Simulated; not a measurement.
input.yaml

```yaml
crystal:
  lattice:
    - [2.7472773505, 0.0, 0.0]
    - [-1.3736386752, 2.3792119768, 0.0]
    - [0.0, 0.0, 8.9748851326]
  atoms:
    - { symbol: Ir, position: [0.0, 0.0, 0.0] }
    - { symbol: Ir, position: [0.0, 0.0, 0.5] }
    - { symbol: Ir, position: [0.3333333333, 0.6666666667, 0.25] }
    - { symbol: Ir, position: [0.6666666667, 0.3333333333, 0.75] }
hamiltonian:
  xc: revpbe
  pseudopotentials:
    kind: paw
    paw:
      Ir: "pseudopotentials/Ir.paw"
basis:
  ecutwfc: 420
  fft_grid_basis: typed
kpoints:
  mp_grid: { grid: [17, 17, 5], shift: [0, 0, 0] }
magnetization:
  spin_polarized: false
scf:
  occupations: { method: fermi_dirac, width: 0.1 }
output:
  write_density: true
  write_potential: true
  elf: true
  volumetric_format: npy
```

Output

```
Engine: dft, aarch64-unknown-linux-gnu
Pseudopotentials: kind: paw
Pseudopotential: Ir, paw, valence charge 17, recommended cutoff 420 eV (normal) 
Functional definition: revPBE
  parameter kappa = 1.245
  parameter beta = 0.06672455060314922
  exchange = pbe_x(kappa = kappa, mu = beta*pi^2/3)
  correlation = pbe_c(beta = beta)
Crystal: 4 atoms, lattice volume = 58.663 Å³
Basis set: ecut = 420 eV, 1151 PW (Γ)
Bands: 41, of which v1, the nominal top of the filled ones, is band 34 counted from 1 (33 counted from 0)
Symmetry: 24 space group operations
Space group: P63/mmc (ITA 194), of the structure as read, at distance tolerance 3.9e-5 Å
k-points: 99 of 1445
Non-local potential: Ir, projectors of the file, l = 0: 3, l = 1: 2, l = 2: 2, l = 3: 1
PAW form: soft (Blöchl's): semilocal exchange-correlation on the pseudo side does not see the compensation charge
PAW frozen core: Ir, regenerated for the run's functional, and the local potential with it (the file was generated under x = pbe(κ = 0.804, μ = 0.2195149727645171), c = pbe(β = 0.06672455060314922))
PAW one-centre angular grid: Ir, 590 points (default); XC on 64 Gauss nodes
Initial density: superposition of atomic densities (neutral atoms: chi_scale 0, normalization atom), corrected by the library's trained network
Initial wavefunctions: pseudopotential atomic-orbital guess
Functional: x = revpbe(κ = 1.245, μ = 0.2195149727645171), c = pbe(β = 0.06672455060314922)
SCF iter   1: F=—  HF=-47779.440607 eV  |F-HF|=—  |Δ(HF+E_count)|=         —  Δρ=6.70e-3  dr2=8.69e-3  ethr=1.77e-3  ⟨swp⟩=5.5  Hψ=13325  notcnv=0  defer=8
SCF iter   2: F=—  HF=-47779.447888 eV  |F-HF|=—  |Δ(HF+E_count)|=   7.28e-3  Δρ=3.86e-3  dr2=3.00e-3  ethr=1.28e-5  ⟨swp⟩=2.0  Hψ=6344  notcnv=0  defer=9
SCF iter   3: F=—  HF=-47779.450450 eV  |F-HF|=—  |Δ(HF+E_count)|=   2.56e-3  Δρ=3.29e-4  dr2=2.76e-5  ethr=4.41e-6  ⟨swp⟩=2.0  Hψ=5645  notcnv=0  defer=9
SCF iter   4: F=—  HF=-47779.450464 eV  |F-HF|=—  |Δ(HF+E_count)|=   1.33e-5  Δρ=9.98e-5  dr2=4.14e-6  ethr=4.06e-8  ⟨swp⟩=2.1  Hψ=5641  notcnv=0  defer=9
SCF iter   5: F=—  HF=-47779.450465 eV  |F-HF|=—  |Δ(HF+E_count)|=   1.42e-6  Δρ=2.19e-5  dr2=2.29e-7  ethr=6.09e-9  ⟨swp⟩=2.2  Hψ=5042  notcnv=0  defer=9
SCF iter   6: F=-47779.450465 eV  HF=-47779.450465 eV  |F-HF|=1.37e-9  |Δ(HF+E_count)|=   4.74e-9  Δρ=3.41e-6  dr2=5.42e-9  ethr=1.47e-10  ⟨swp⟩=2.8  Hψ=8190  notcnv=0
SCF 1 converged in 6 iterations: F = -47779.450465 eV  dr2 = 5.42e-9
SCF converged after 6 iterations
Free energy (F): -47779.450465 eV
Harris-Foulkes:  -47779.450465 eV  (|F-HF|=1.37e-9)
Internal energy: -47779.310519 eV  (E = F + TS)
E sigma→0 (E₀):  -47779.380492 eV
Entropy (-TS):   -0.139946 eV (-34.986 meV/atom)
Fermi energy:    24.752734 eV
--- Per-component energies (eV) ---
  E_band       = -392.280294
  E_kinetic    = 2488.362979
  E_local      = -4419.089671  (includes V_loc(G=0)·N_el)
  E_nonlocal   = 287.646411
  E_hartree    = 1686.800556
  E_xc         = -1071.335211
  E_vxc        = -1198.488906  (∫ρ·V_xc dr)
  E_paw        = -36930.901626  (= ΣΔE_a)
  E_vpaw       = -924.310145  (= ΣTr[D̂ρ^β])
  E_aug_tail   = 0.000238  (compensation charges beyond the density's cutoff)
  E_ewald      = -9820.701417
  E_core_change = -0.092779  (= ΣΔE_core)
  E_smearing   = -0.139946  (= −TS)
  E_closure    = -0.000000  (closes the sum)
  Σ components = -47779.450465   (vs F -47779.450465, Δ=0.00e0)
--- Band table (eV; the first three rows and the last of 99) ---
  k-point 0: bands = ["-68.0194", "-67.9937", "-67.9895", "-67.9637", "-25.2458", "-24.9140", "-24.8980", "-24.6458", "-24.6458", "-24.5994", "-24.5994", "-24.5941", "-24.5941", "-24.5531", "-24.5473", "-24.5473", "14.0015", "16.1487", "16.1649", "17.0076", "20.5641", "20.5997", "20.9765", "20.9765", "21.0295", "21.0295", "21.0438", "21.4789", "21.4789", "21.6035", "21.6035", "23.0462", "23.0462", "23.7741", "23.7741", "24.0448", "24.4144", "24.4144", "25.4078", "25.4078", "31.5925"]
  k-point 1: bands = ["-68.0181", "-68.0005", "-67.9828", "-67.9651", "-25.2295", "-25.0126", "-24.7981", "-24.6434", "-24.6434", "-24.6122", "-24.6122", "-24.5813", "-24.5813", "-24.5707", "-24.5497", "-24.5497", "14.1096", "15.5318", "16.6465", "17.0105", "20.5394", "20.9459", "20.9908", "21.0091", "21.0091", "21.0667", "21.0667", "21.4241", "21.4241", "21.5416", "21.5416", "23.1276", "23.1276", "23.6288", "23.7058", "23.7058", "24.5281", "24.5281", "25.3230", "25.3230", "32.1542"]
  k-point 2: bands = ["-68.0142", "-68.0081", "-67.9751", "-67.9690", "-25.1819", "-25.1074", "-24.7001", "-24.6365", "-24.6365", "-24.6257", "-24.6257", "-24.6215", "-24.5676", "-24.5676", "-24.5567", "-24.5567", "14.4250", "14.9189", "16.9108", "16.9994", "20.6708", "20.8494", "21.0945", "21.0945", "21.1430", "21.1430", "21.3301", "21.3301", "21.4024", "21.4024", "21.6924", "22.6889", "23.3207", "23.3207", "23.5365", "23.5365", "24.7956", "24.7956", "25.0949", "25.0949", "33.5332"]
  k-point 98: bands = ["-67.9528", "-67.9526", "-67.9477", "-67.9475", "-25.0948", "-25.0901", "-25.0686", "-25.0450", "-24.9768", "-24.9613", "-24.9322", "-24.9075", "-24.7717", "-24.7383", "-24.7205", "-24.7155", "18.5350", "18.5374", "18.9314", "19.0125", "19.4341", "19.4964", "19.7593", "19.8757", "20.7393", "20.8333", "20.8605", "20.9854", "22.4752", "22.5458", "23.4378", "23.5392", "24.8991", "25.0463", "25.3039", "25.3610", "29.6133", "30.0300", "30.1640", "30.6436", "31.2583"]
```

Run time: the run behind this (4 atoms in its input) needed 8.8 s of wall time on 2 threads (processor not recorded). The program was a development build.
